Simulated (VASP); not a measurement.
# CdTe: GW0, energies updated in G, by functional

CdTe, F-43m (no. 216), 2 atoms in the cell.

| Functional | Quasiparticle gap on the mesh (eV) | Gap of the starting point on the mesh (eV) | Quasiparticle gap at the zone centre (eV) | Starting gap at the zone centre (eV) | Correction of the gap between the band edges on the mesh (eV) |
|---|---|---|---|---|---|
| LDA | 1.62 | 0.63 | 1.62 | 0.63 | 1.00 |
| PBE | 1.73 | 0.85 | 1.73 | 0.85 | 0.88 |
| PBEsol | 1.69 | 0.74 | 1.69 | 0.74 | 0.95 |
| r2SCAN | 1.95 | 1.36 | 1.95 | 1.36 | 0.59 |
| HSE06 | 2.10 | 1.75 | 2.10 | 1.75 | 0.35 |
| PBE0 | 2.28 | 2.42 | 2.28 | 2.42 | -0.14 |
| HF | 3.67 | 7.63 | 3.67 | 7.63 | -3.96 |
| SCAN | 1.86 | 1.14 | 1.86 | 1.14 | 0.72 |

Limits: spin-orbit coupling is left out, which can change the gap by several tenths of an eV or more with Te; the gaps are those between levels on the mesh, so a band edge that lies off it isn't seen.

## Input of the first row

INCAR.step1:
```
ALGO     = Normal         # electronic algorithm
EDIFF    = 1E-8           # SCF threshold, eV
ENCUT    = 300            # plane-wave cutoff, eV
GGA      = CA             # functional
ISMEAR   = 0              # smearing method
KPAR     = 4            
LASPH    = True           # aspherical terms in the spheres
LCHARG   = False          # write CHGCAR
LREAL    = False          # projectors in reciprocal space
LWAVE    = True           # write WAVECAR
NELM     = 150            # most SCF steps
PREC     = Accurate       # precision mode
SIGMA    = 0.05           # smearing width, eV
```

INCAR.step2, as INCAR.step1 but for:
```
- ALGO = Normal
- NELM = 150
+ ALGO = Exact
+ ISTART = 1
+ LOPTICS = True
+ NBANDS = 228
+ NELM = 1
```

INCAR.step3, as INCAR.step2 but for:
```
- ALGO = Exact
- EDIFF = 1E-8
- LOPTICS = True
- LWAVE = True
- NELM = 1
+ ALGO = EVGW0
+ ENCUTGW = 130
+ LWAVE = False
+ NBANDSGW = 17
+ NELMGW = 4
+ NOMEGA = 96
+ OMEGAMAX = 20
+ PRECFOCK = Fast
```

KPOINTS:
```
k-points
0
Gamma
  4 4 4
```

POSCAR:
```
CdTe
1.0
    0.0000000000      3.2050000000      3.2050000000
    3.2050000000      0.0000000000      3.2050000000
    3.2050000000      3.2050000000      0.0000000000
Te Cd
1 1
Direct
    0.7500000000      0.7500000000      0.7500000000
    0.0000000000      0.0000000000      0.0000000000
```

Commands (each step's output is kept before the next begins):
```
cat potpaw_LDA.64/Te_GW/POTCAR potpaw_LDA.64/Cd_GW/POTCAR > POTCAR
cp INCAR.step1 INCAR
mpirun -np 4 vasp_std > vasp.out
cp INCAR.step2 INCAR
mpirun -np 4 vasp_std > vasp.out
cp INCAR.step3 INCAR
mpirun -np 4 vasp_std > vasp.out
```

Changes of the last row against the first:
```
(all steps)
- GGA = CA
+ METAGGA = SCAN
+ LMIXTAU = True
- cat potpaw_LDA.64/Te_GW/POTCAR potpaw_LDA.64/Cd_GW/POTCAR > POTCAR
+ cat potpaw_PBE.64/Te_GW/POTCAR potpaw_PBE.64/Cd_GW/POTCAR > POTCAR
```

VASP 6.6.1 took 306 s on 4 cores (Intel Xeon Platinum 8488C (Sapphire Rapids)), a shared host.
